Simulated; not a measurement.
The calculation used DFT PBE, scalar-relativistic, plane waves, PAW. Several structures of Mg₃TiCu₄ were relaxed, and the powder pattern of one of them was computed from 10° to 70° in 2θ (λ = 1.5406 Å; lines under 1 % are left out).

Cu Kα1 powder pattern (kinematic, no thermal factors).
| 2θ (°) | relative intensity |
| --- | --- |
| 24.77 | 100 |
| 26.50 | 2 |
| 31.15 | 28 |
| 37.72 | 6 |
| 43.61 | 75 |
| 45.65 | 93 |
| 50.79 | 13 |
| 54.56 | 5 |
| 59.00 | 8 |
| 64.04 | 3 |
| 64.97 | 30 |
| 69.13 | 10 |

**Question.** Which structure gives it?
A.

```
Mg Ti Cu
1.0
     4.14785    0.00000    0.00000
    -2.07393    3.59215    0.00000
     0.00000    0.00000    9.53101
Mg Ti Cu
3 1 4
Direct
  0.66667 0.33333 0.50000
  0.33333 0.66667 0.24152
  0.33333 0.66667 0.75848
  0.66667 0.33333 0.00000
  0.00000 0.00000 0.12365
  0.00000 0.00000 0.62557
  0.00000 0.00000 0.37443
  0.00000 0.00000 0.87635
```

B.

```
Mg Ti Cu
1.0
    -3.13773    3.13773    3.13773
     3.13773   -3.13773    3.13773
     3.13773    3.13773   -3.13773
Mg Ti Cu
3 1 4
Direct
  0.00000 0.50000 0.50000
  0.50000 0.00000 0.50000
  0.50000 0.50000 0.00000
  0.00000 0.00000 0.00000
  0.50000 0.50000 0.50000
  0.00000 0.00000 0.50000
  0.00000 0.50000 0.00000
  0.50000 0.00000 0.00000
```

C.

```
Mg Ti Cu
1.0
     6.33892    0.00000    0.00000
     0.00000    6.33892    0.00000
     0.00000    0.00000    3.08618
Mg Ti Cu
3 1 4
Cartesian
  0.0000 0.0000 1.5431
  3.1695 0.0000 1.5431
  0.0000 3.1695 1.5431
  3.1695 3.1695 1.5431
  4.6647 4.6647 0.0000
  1.6742 1.6742 0.0000
  1.6742 4.6647 0.0000
  4.6647 1.6742 0.0000
```

**Answer.** A. Its strongest line, at 2θ = 24.77°, has d = λ/(2 sin θ) = 3.592 Å and is the (1 0 0) reflection of the conventional P-6m2 cell with a = 4.148 Å, c = 9.531 Å. The others have their strongest lines at 40.6° (B); 40.8° (C).

The cells needn't be stable.
